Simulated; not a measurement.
Computed with DFT PBE, scalar-relativistic, plane waves, PAW. All cells share a 420 eV cutoff and Γ-centred k meshes spaced about 0.3 Å⁻¹ or finer (0.25 for metals, 2π included). No spin polarisation.

Relaxed forms of Cd3Cl2:

Cell 1.

```
Cd Cl
1.0
     3.69559    0.00000    0.00000
     0.98010    6.14770    0.00000
     1.46813    1.02894    6.67364
Cd Cl
3 2
Cartesian
  1.8427 5.3007 1.6004
  4.3012 1.8760 5.0733
  3.0719 3.5883 3.3368
  2.8942 1.1587 1.1265
  3.2496 6.0179 5.5471
```

Cell 2.

```
Cd Cl
1.0
     0.00000    5.42358    5.42358
     5.42358    0.00000    5.42358
     5.42358    5.42358    0.00000
Cd Cl
6 4
Direct
  0.44693 0.05307 0.05307
  0.05307 0.44693 0.44693
  0.44693 0.05307 0.44693
  0.05307 0.44693 0.05307
  0.44693 0.44693 0.05307
  0.05307 0.05307 0.44693
  0.38339 0.87220 0.87220
  0.87220 0.38339 0.87220
  0.87220 0.87220 0.38339
  0.87220 0.87220 0.87220
```

Cell 3.

```
Cd Cl
1.0
     3.24444   -6.33651    0.00000
     3.24444    6.33651    0.00000
     0.00000    0.00000    6.41828
Cd Cl
6 4
Cartesian
  1.6222 -1.8222 4.8137
  1.6222 1.8222 1.6046
  4.8667 1.8222 1.6046
  4.8667 -1.8222 4.8137
  3.2444 0.0000 3.2091
  0.0000 0.0000 0.0000
  3.2444 2.3206 5.5872
  3.2444 4.0159 2.3780
  3.2444 -2.3206 0.8311
  3.2444 -4.0159 4.0403
```

Cell 4.

```
Cd Cl
1.0
     3.21934   -3.16594    0.00000
     3.21934    3.16594    0.00000
    -0.77121    0.00000    7.47371
Cd Cl
3 2
Direct
  0.19896 0.19896 0.22032
  0.80104 0.80104 0.77968
  0.50000 0.50000 0.50000
  0.78960 0.78960 0.13753
  0.21040 0.21040 0.86247
```

Their energies and Kohn–Sham gaps, in order of energy:

```json
{"row": "a", "ΔE (meV/atom)": "0", "gap on mesh (eV)": "1.18"}
{"row": "b", "ΔE (meV/atom)": "29", "gap on mesh (eV)": "1.70"}
{"row": "c", "ΔE (meV/atom)": "44", "gap on mesh (eV)": "1.40"}
{"row": "d", "ΔE (meV/atom)": "68", "gap on mesh (eV)": "none"}
```

Question: Which row belongs to which cell?

Answer: Row a is cell 1, row b is cell 4, row c is cell 2, row d is cell 3. Counting Cl atoms around Cd (those within 1.25 times the shortest such distance or 1.15 times the sum of covalent radii; a plus sign parts nearer from farther groups; the shortest distance is added where it is long for a bond; a slash parts the counts of unlike sites): cell 1 (P-1, 30.3 Å³/atom) has Cd 2 from 3.3 Å/3; cell 2 (F-43m, 31.9 Å³/atom) has Cd 2; cell 3 (Cmce, 26.4 Å³/atom) has Cd 4/2+6 from 3.3 Å; cell 4 (C2/m, 30.5 Å³/atom) has Cd 2+2/2+4 from 3.5 Å.

Gaps are read on each cell's k mesh and can be smaller between its points; Kohn–Sham gaps at this level usually fall short of measured ones, and a small gap can close altogether. No dispersion correction is applied, so the spacing and binding between layers, chains or molecules are poorly described (C2/m), and this can change margins and order among such cells. The zero gap of Cmce may come from the functional, which often closes small gaps, or the cell may be a true semimetal. With atoms moved at random, cell 1 ended within 5 meV/atom of its own energy, in a cell of lower symmetry. With atoms moved at random, cell 4 (by 29 meV/atom) fell into a lower structure and cell 2 came back. Cell 3 had no clear such test and can be a saddle point.

Wall times, where recorded: PBE cell relaxation (4 runs, 5 to 10 atoms), 82 s to 9.9 min each on one thread; PBE phonon run, 21 min on 3 threads. They ran on Arm Neoverse V1. Launch command of the longest: `dft run input.yaml --threads 3 --pin off --max-ram 7680MiB --backend cpu --events-out ev --progress --plain --runs-dir out`. The times give a sense of scale, and aren't a controlled comparison. The hosts were shared, and the program was a development build.
